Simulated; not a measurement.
An input:

```yaml
crystal:
  lattice:
    - [0.0, 1.5914193933, 1.5914193933]
    - [1.5914193933, 0.0, 1.5914193933]
    - [1.5914193933, 1.5914193933, 0.0]
  atoms:
    - { symbol: Be, position: [0.0, 0.0, 0.0] }
hamiltonian:
  xc: revpbe
  pseudopotentials:
    kind: paw
    paw:
      Be: "pseudopotentials/Be.paw"
basis:
  ecutwfc: 420
  fft_grid_basis: typed
kpoints:
  mp_grid: { grid: [28, 28, 28], shift: [0, 0, 0] }
magnetization:
  spin_polarized: false
scf:
  occupations: { method: fermi_dirac, width: 0.1 }
output:
  write_density: true
  write_potential: true
  elf: true
  volumetric_format: npy
```

Terminal output

```
Engine: dft, x86_64-unknown-linux-gnu
Pseudopotentials: kind: paw
Pseudopotential: Be, paw, valence charge 2, recommended cutoff 420 eV (normal) 
Functional definition: revPBE
  parameter kappa = 1.245
  parameter beta = 0.06672455060314922
  exchange = pbe_x(kappa = kappa, mu = beta*pi^2/3)
  correlation = pbe_c(beta = beta)
Crystal: 1 atoms, lattice volume = 8.061 Å³
Basis set: ecut = 420 eV, 169 PW (Γ)
Bands: 5, of which v1, the nominal top of the filled ones, is band 1 counted from 1 (0 counted from 0)
Symmetry: 48 space group operations
Space group: Fm-3m (ITA 225), of the structure as read, at distance tolerance 2.0e-5 Å
k-points: 624 of 21952
Non-local potential: Be, projectors of the file, l = 0: 2, l = 1: 2, l = 2: 1
PAW form: soft (Blöchl's): semilocal exchange-correlation on the pseudo side does not see the compensation charge
PAW frozen core: Be, regenerated for the run's functional, and the local potential with it (the file was generated under x = pbe(κ = 0.804, μ = 0.2195149727645171), c = pbe(β = 0.06672455060314922))
PAW one-centre angular grid: Be, 110 points (default); XC on 64 Gauss nodes
Initial density: superposition of atomic densities (neutral atoms: chi_scale 0, normalization atom), corrected by the library's trained network
Initial wavefunctions: pseudopotential atomic-orbital guess
Functional: x = revpbe(κ = 1.245, μ = 0.2195149727645171), c = pbe(β = 0.06672455060314922)
SCF iter   1: F=—  HF=-93.360310 eV  |F-HF|=—  |Δ(HF+E_count)|=         —  Δρ=1.92e-3  dr2=1.97e-4  ethr=1.77e-3  ⟨swp⟩=4.7  Hψ=28832  notcnv=0
SCF iter   2: F=—  HF=-93.360329 eV  |F-HF|=—  |Δ(HF+E_count)|=   1.81e-5  Δρ=9.50e-4  dr2=4.72e-5  ethr=9.84e-6  ⟨swp⟩=1.2  Hψ=8263  notcnv=0
SCF iter   3: F=—  HF=-93.360316 eV  |F-HF|=—  |Δ(HF+E_count)|=   1.27e-5  Δρ=1.42e-5  dr2=1.02e-8  ethr=2.36e-6  ⟨swp⟩=1.0  Hψ=3160  notcnv=0
iter 4 did not close the SCF: its close was put off for the readings that it lacked (scf_convergence_deferred on its scf_iter line)
SCF iter   4: F=-93.360316 eV  HF=-93.360316 eV  |F-HF|=1.31e-10  |Δ(HF+E_count)|=   1.47e-8  Δρ=2.48e-6  dr2=1.88e-10  ethr=5.11e-10  ⟨swp⟩=2.0  Hψ=3838  notcnv=0
iter 5 did not close the SCF: its close was put off for the readings that it lacked (scf_convergence_deferred on its scf_iter line)
SCF iter   5: F=-93.360316 eV  HF=-93.360316 eV  |F-HF|=1.80e-12  |Δ(HF+E_count)|=  1.34e-10  Δρ=2.29e-7  dr2=1.05e-12  ethr=9.41e-12  ⟨swp⟩=1.0  Hψ=3182  notcnv=0
SCF iter   6: F=-93.360316 eV  HF=-93.360316 eV  |F-HF|=2.84e-14  |Δ(HF+E_count)|=  1.78e-12  Δρ=1.04e-8  dr2=1.61e-15  ethr=1.00e-12  ⟨swp⟩=1.0  Hψ=7528  notcnv=0
SCF 1 converged in 6 iterations: F = -93.360316 eV  dr2 = 1.61e-15
SCF converged after 6 iterations
Free energy (F): -93.360316 eV
Harris-Foulkes:  -93.360316 eV  (|F-HF|=2.84e-14)
Internal energy: -93.356327 eV  (E = F + TS)
E sigma→0 (E₀):  -93.358321 eV
Entropy (-TS):   -0.003989 eV (-3.989 meV/atom)
Fermi energy:    8.465522 eV
--- Per-component energies (eV) ---
  E_band       = 6.119209
  E_kinetic    = 20.854372
  E_local      = 2.989889  (includes V_loc(G=0)·N_el)
  E_nonlocal   = 4.167159
  E_hartree    = 0.022988
  E_xc         = -19.712546
  E_vxc        = -20.667716  (∫ρ·V_xc dr)
  E_paw        = -60.187043  (= ΣΔE_a)
  E_vpaw       = -1.270470  (= ΣTr[D̂ρ^β])
  E_aug_tail   = -0.000001  (compensation charges beyond the density's cutoff)
  E_ewald      = -41.485223
  E_core_change = -0.005923  (= ΣΔE_core)
  E_smearing   = -0.003989  (= −TS)
  E_closure    = 0.000000  (closes the sum)
  Σ components = -93.360316   (vs F -93.360316, Δ=0.00e0)
--- Band table (eV; the first three rows and the last of 624) ---
  k-point 0: bands = ["-3.2597", "27.7881", "27.7881", "27.7881", "37.1410"]
  k-point 1: bands = ["-3.2176", "27.4388", "27.7133", "27.7133", "36.4686"]
  k-point 2: bands = ["-3.0912", "26.4439", "27.5054", "27.5054", "35.7272"]
  k-point 623: bands = ["9.4928", "9.4928", "11.6225", "18.4583", "33.6651"]
```

The run behind this took 1 s on 2 threads (processor not recorded). The program was a development build.
